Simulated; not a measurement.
Theory: DFT PBE, scalar-relativistic, plane waves, PAW. All cells share a 420 eV cutoff and Γ-centred k meshes spaced about 0.3 Å⁻¹ or finer (0.25 for metals, 2π included). No spin polarisation.

All energies are static (0 K, no zero-point motion).

Compare these two cells of Zr3PdSe4, each relaxed at this level.

A.

```xyz
8
Lattice="2.3684 1.3674 7.7218 -2.3684 1.3674 7.7218 0.0000 -2.7348 7.7218" Properties=species:S:1:pos:R:3 pbc="T T T"
Zr    0.0000    0.0000    5.9042
Zr    0.0000    0.0000   17.2612
Zr    0.0000    0.0000   11.5827
Pd    0.0000    0.0000    0.0000
Se    0.0000    0.0000   14.3374
Se    0.0000    0.0000    3.0561
Se    0.0000    0.0000   20.1093
Se    0.0000    0.0000    8.8280
```

B.

```xyz
8
Lattice="-3.3548 3.3548 3.3548 3.3548 -3.3548 3.3548 3.3548 3.3548 -3.3548" Properties=species:S:1:pos:R:3 pbc="T T T"
Zr    3.3548    0.0000    0.0000
Zr    0.0000    3.3548    0.0000
Zr    0.0000    0.0000    3.3548
Pd    0.0000    0.0000    0.0000
Se   -1.4928    1.4928    1.4928
Se    1.4928   -1.4928    1.4928
Se    1.4928    1.4928   -1.4928
Se    1.8620    1.8620    1.8620
```

Problem. Which would you expect to be lower, and how large is the difference?

Solution. A is lower, by 81 meV/atom. A has Zr and Pd ordered on caesium chloride sites, space group R-3m (No. 166), 18.8 Å³/atom and a gap of 0.09 eV on its mesh; B has Zr and Pd ordered on caesium chloride sites, space group I-43m (No. 217), 18.9 Å³/atom and no gap. Counting Se atoms around Pd and Zr (those within 1.25 times the shortest such distance or 1.15 times the sum of covalent radii, 1.27 where that leaves under three; a plus sign parts nearer from farther groups), A has Zr 8, Pd 8 and B has Zr 8, Pd 4+4. In A, Zr on a site of symmetry 3m has 8 Se at 2.83–3.00 Å, 3 Pd at 3.28 Å and 3 Zr at 3.41 Å; Pd is surrounded by 8 Se at 2.95–3.06 Å and 6 Zr at 3.28 Å; Se on its first site is surrounded by 5 Zr at 2.75–2.92 Å, 3 Pd at 2.95 Å and 6 Se at 3.36–3.52 Å; 2 more sites not described. In B, around Zr lie 4 Se at 2.81 Å, 4 Se at 3.03 Å, 2 Pd at 3.35 Å and 4 Zr at 3.35 Å; Pd is surrounded by 4 Se at 2.59 Å, 4 Se at 3.23 Å and 6 Zr at 3.35 Å; Se is surrounded by 1 Pd at 2.59 Å, 3 Zr at 2.81 Å, 3 Zr at 3.03 Å, 1 Pd at 3.23 Å and 6 Se at 3.40 Å. Both come from trial cells of a structure search, whose lowest cell (P-6m2, 20.3 Å³/atom) lies 23 meV/atom below the lower of the two.

Kohn–Sham gaps at this level usually fall short of measured ones. Trial moments fell under 0.15 μB along the way in I-43m; another start might hold them. Small gaps are read on the mesh alone, and bands can cross between its points. Cells relaxed within their symmetry can be saddle points. Some candidate types were left out of the draw beforehand, so a known form may be missing.

Wall times with 8 atoms in the input, where recorded: PBE single point (2 runs), 25 s each; PBE cell relaxation (3 runs), 2.7 to 10 min each. They ran on one thread of Arm Neoverse V2. Launch command: `dft run input.yaml --threads 1 --pin off --max-ram 2560MiB --backend cpu --events-out ev --progress --plain --runs-dir out`. Each time covers all that its run computed. The hosts were shared with other jobs. The program was a development build.
